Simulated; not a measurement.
The calculation used DFT PBE, scalar-relativistic, plane waves, PAW. Settings: cutoff 420 eV, Γ-centred meshes spaced at most about 0.3 Å⁻¹, and about 0.25 Å⁻¹ or finer for metals (2π included), Gaussian smearing. No spin polarisation.

All energies are static (0 K, no zero-point motion).

Compare these two cells of TlSnH3, each relaxed at this level.

1.

```xyz
10
Lattice="0.0000 4.3454 4.3454 4.3454 0.0000 4.3454 4.3454 4.3454 0.0000" Properties=species:S:1:pos:R:3 pbc="T T T"
Tl    0.0000    0.0000    0.0000
Tl    2.1727    2.1727    2.1727
Sn    6.5182    6.5182    6.5182
Sn    4.3454    4.3454    4.3454
H     8.4354    6.5182    6.5182
H     4.6009    6.5182    6.5182
H     6.5182    4.6009    6.5182
H     6.5182    8.4354    6.5182
H     6.5182    6.5182    4.6009
H     6.5182    6.5182    8.4354
```

2.

```xyz
10
Lattice="4.6648 0.0000 0.0000 0.0000 4.6648 0.0000 0.0000 0.0000 7.3735" Properties=species:S:1:pos:R:3 pbc="T T T"
Tl    2.3324    2.3324    5.7123
Tl    2.3324    2.3324    1.6612
Sn    0.0000    0.0000    1.5431
Sn    0.0000    0.0000    5.8304
H     1.9542    0.0000    3.6867
H     2.7106    0.0000    3.6867
H     0.0000    1.9542    3.6867
H     0.0000    2.7106    3.6867
H     2.3324    2.3324    3.6867
H     0.0000    0.0000    3.6867
```

Problem. Which form is favoured at zero pressure, and by what margin per atom?

Solution. Cell 2 is lower, by 184 meV/atom. Cell 1 has space group F-43m (No. 216), 16.4 Å³/atom and no gap on its mesh; cell 2 has space group P4/mmm (No. 123), 16.0 Å³/atom and no gap. Counting H atoms around Sn and Tl (those within 1.25 times the shortest such distance or 1.15 times the sum of covalent radii; the shortest distance is added where it is long for a bond; a slash parts the counts of unlike sites), cell 1 has Tl 6/12 from 3.1 Å, Sn 6/12 from 3.1 Å and cell 2 has Tl 1, Sn 1. Cell 2 holds H–H pairs as short as in free H₂ molecules (shortest 0.76 Å); in cell 1 the shortest H–H distance is 2.71 Å. Even the lower one lies +0.33 eV/atom against the reference forms of the elements (uncorrected), so neither is stable at this level. In cell 1, around Tl on its first site lie 12 H at 3.08 Å (long contacts); Sn on its first site has 6 H at 1.92 Å; around H lie 1 Sn at 1.92 Å, 1 Tl at 2.43 Å, 4 H at 2.71 Å, 2 Sn at 3.08 Å and 2 Tl at 3.08 Å; 2 more sites not described. In cell 2, around Tl lies 1 H at 2.03 Å; around Sn lies 1 H at 2.14 Å; H on a site of symmetry m2m has 1 H at 0.76 Å, 1 H at 1.95 Å and 2 H at 2.36 Å; 2 more sites not described. Both come from invented guesses.

These runs have no spin–orbit coupling, which can matter for Tl. With hydrogen, zero-point motion can shift such differences by 10 meV/atom or more. Cells relaxed within their symmetry can be saddle points.
